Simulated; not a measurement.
**Structure search for Pd₃PtS₈**

These are results of an electronic-structure code, DFT PBE, scalar-relativistic, plane waves, PAW, not measurements. All cells share a 420 eV cutoff and Γ-centred k meshes spaced at most about 0.3 Å⁻¹ (2π included). No spin polarisation.

Formation energies are uncorrected and refer to the elements' standard structures at the same level.

Temperature and zero-point effects are left out. The comparison covers the computed candidates alone. Weakly bound directions are ill-defined at this level, which has no dispersion term (P-1, P-3m1 at 23.5 Å³/atom, P2/m, P-3m1 at 22.9 Å³/atom), and this can change margins and order among such cells. These runs have no spin–orbit coupling, which can matter for Pt. Kohn–Sham gaps at this level usually fall short of measured ones. The reference form of S is held partly by dispersion forces, which this level lacks.

Invented guesses were relaxed alike, and ends that match in structure were merged. ΔE counts from the first row. Coordination counts S atoms around Pd and Pt (those within 1.25 times the shortest such distance or 1.15 times the sum of covalent radii, 1.27 where that leaves under three). The ends were matched against large subsets of the Crystallography Open Database and the Materials Project, so a missing match doesn't prove that a structure is unreported.

| # | reached from | type and space group | atoms | Å³/atom | coordination | ΔE (meV/atom) | gap on mesh (eV) | in databases | checks |
| --- | --- | --- | --- | --- | --- | --- | --- | --- | --- |
| 1 | Pt/Pd ordered on a cell of PdS2 | P-1 (No. 2) | 12 | 23.0 | Pd 4, Pt 4 | 0 | 0.84 | no match | no imaginary mode at Γ (other wave vectors untested) |
| 2 | Pd and Pt ordered on cadmium iodide sites | P-3m1 (No. 164) | 12 | 23.5 | Pd 6, Pt 6 | 68 | 0.97 | no match | no imaginary mode at Γ (other wave vectors untested) |
| 3 | Pd and Pt ordered on cadmium iodide sites | P2/m (No. 10) | 12 | 23.1 | Pd 6, Pt 6 | 68 | 0.91 | no match | phonons real on a 1×2×1 q mesh, imaginary between its points (to 52i cm⁻¹, which can come from the interpolation) |
| 4 | Pd and Pt ordered on cadmium iodide sites | P-3m1 (No. 164) | 12 | 22.9 | Pd 6, Pt 6 | 69 | 0.88 | no match | no imaginary mode on a 2×2×1 q mesh |

The lowest: Space group P-1 (No. 2), triclinic, a = 5.486 Å, b = 5.577 Å, c = 9.040 Å, α = 90.4°, β = 90.4°, γ = 90.0°. Pd on its first site has 4 S at 2.33–2.35 Å; Pd on its second site has 4 S at 2.33–2.34 Å; around Pd on its third site lie 4 S at 2.33–2.34 Å; Pt has 4 S at 2.32 Å; around S on its first site lie 1 S at 2.11 Å and 2 Pd at 2.33–2.34 Å; 3 more sites not described. Its energy over the elements is −0.299 eV/atom. It lies below the elements, which doesn't yet make it stable against other compounds or structures. An observed structure of this formula, if there is one, may be missing.

```cif
data_structure
_symmetry_space_group_name_H-M 'P 1'
_symmetry_Int_Tables_number 1
_cell_length_a 5.4861
_cell_length_b 5.5772
_cell_length_c 9.0396
_cell_angle_alpha 90.416
_cell_angle_beta 90.382
_cell_angle_gamma 90.034
_cell_volume 276.57
loop_
_atom_site_label
_atom_site_type_symbol
_atom_site_fract_x
_atom_site_fract_y
_atom_site_fract_z
_atom_site_occupancy
Pd1 Pd 0.00000 0.50000 0.50000 1
Pd2 Pd 0.50000 0.50000 0.00000 1
Pd3 Pd 0.00000 0.00000 0.00000 1
Pt1 Pt 0.50000 0.00000 0.50000 1
S1 S 0.60586 0.11220 0.06980 1
S2 S 0.10432 0.38781 0.93015 1
S3 S 0.39427 0.61300 0.42977 1
S4 S 0.89254 0.88903 0.56954 1
S5 S 0.10746 0.11097 0.43046 1
S6 S 0.60573 0.38700 0.57023 1
S7 S 0.89568 0.61219 0.06985 1
S8 S 0.39414 0.88780 0.93020 1
```

The second: Space group P-3m1 (No. 164), trigonal, a = 7.123 Å, c = 6.413 Å. Pd has 6 S at 2.40 Å; Pt has 6 S at 2.40 Å; S on a site of symmetry m has 1 Pt at 2.40 Å and 2 Pd at 2.40 Å; S on a site of symmetry 3m is surrounded by 3 Pd at 2.40 Å. Counting S atoms around Pd and Pt, the first has Pd 4, Pt 4 and the second has Pd 6, Pt 6. The first holds S–S pairs (shortest 2.11 Å); in the second the shortest S–S distance is 3.21 Å. Shaken at random and relaxed again, row 1 came back. Shaken at random and relaxed again, row 3 came back. Shaken at random and relaxed again, row 4 came back. Cells without such a test can be saddle points.

```
Pd Pt S
1.0
     7.12253    0.00000    0.00000
    -3.56127    6.16829    0.00000
     0.00000    0.00000    6.41348
Pd Pt S
3 1 8
Direct
  0.50000 0.50000 0.00000
  0.50000 0.00000 0.00000
  0.00000 0.50000 0.00000
  0.00000 0.00000 0.00000
  0.83369 0.66738 0.80721
  0.83369 0.16631 0.80721
  0.33333 0.66667 0.80717
  0.33263 0.16631 0.80721
  0.66738 0.83369 0.19279
  0.66667 0.33333 0.19283
  0.16631 0.83369 0.19279
  0.16631 0.33263 0.19279
```

Some structure types and database cells were kept out of the candidates from the start, so a known form may be missing.
